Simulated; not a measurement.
BAs:

```
B As
1.0
     2.93437    0.00000    0.00000
     0.00000    2.93437    0.00000
     0.00000    0.00000    2.93437
B As
1 1
Direct
  0.50000 0.50000 0.50000
  0.00000 0.00000 0.00000
```

The cell was built by a generator and needn't be a form met in nature.

- Program: an electronic-structure code
- Task: single point
- Functional: PBE
- Potentials or basis: built-in PAW
- Cutoff: 420 eV (not typed: the program's choice for these potentials)
- k mesh: 9 × 9 × 9
- Occupations: fermi-dirac, width 0.05 eV
- Spin: no spin polarisation

On this cell: pressure 0.3 GPa; largest force zero by symmetry; band gap on the k mesh none (metal or under the smearing width).

The same run follows on a disturbed copy (atoms moved at random, drawn with an rms of 0.05 Å):

```xyz
2
Lattice="2.9344 0.0000 0.0000 0.0000 2.9344 0.0000 0.0000 0.0000 2.9344" Properties=species:S:1:pos:R:3 pbc="T T T"
B     1.4798    1.5005    1.4543
As    0.0279    0.0108    0.0590
```

Q: What does the disturbed cell give?

A: The energy (extrapolated to zero smearing) moves by -1.1 meV/atom; pressure 0.5 GPa; largest force 0.058 eV/Å; band gap on the k mesh none (metal or under the smearing width).

Forces in eV/Å, atoms in the order of the input:
```
B   -0.011  0.016 -0.055
As   0.011 -0.016  0.055
```

Stress tensor (GPa, compression positive):
```
 0.71 -0.01  0.03
-0.01  0.68 -0.04
 0.03 -0.04  0.16
```

The energy falls, though the first cell shows no forces: that form is unstable against this distortion, unless noise or another electronic state is at work.

Of two timed runs behind this (PBE single point; inputs of 2 atoms), the shorter took 0.86 s of wall time and the longer 10 s, on one thread of Intel Xeon at 2.3 GHz. Launch command: `dft run input.yaml --threads 1 --pin off --max-ram 3584MiB --backend cpu --events-out ev --progress --plain --runs-dir out`. The hosts were shared with other jobs. The program was a development build.
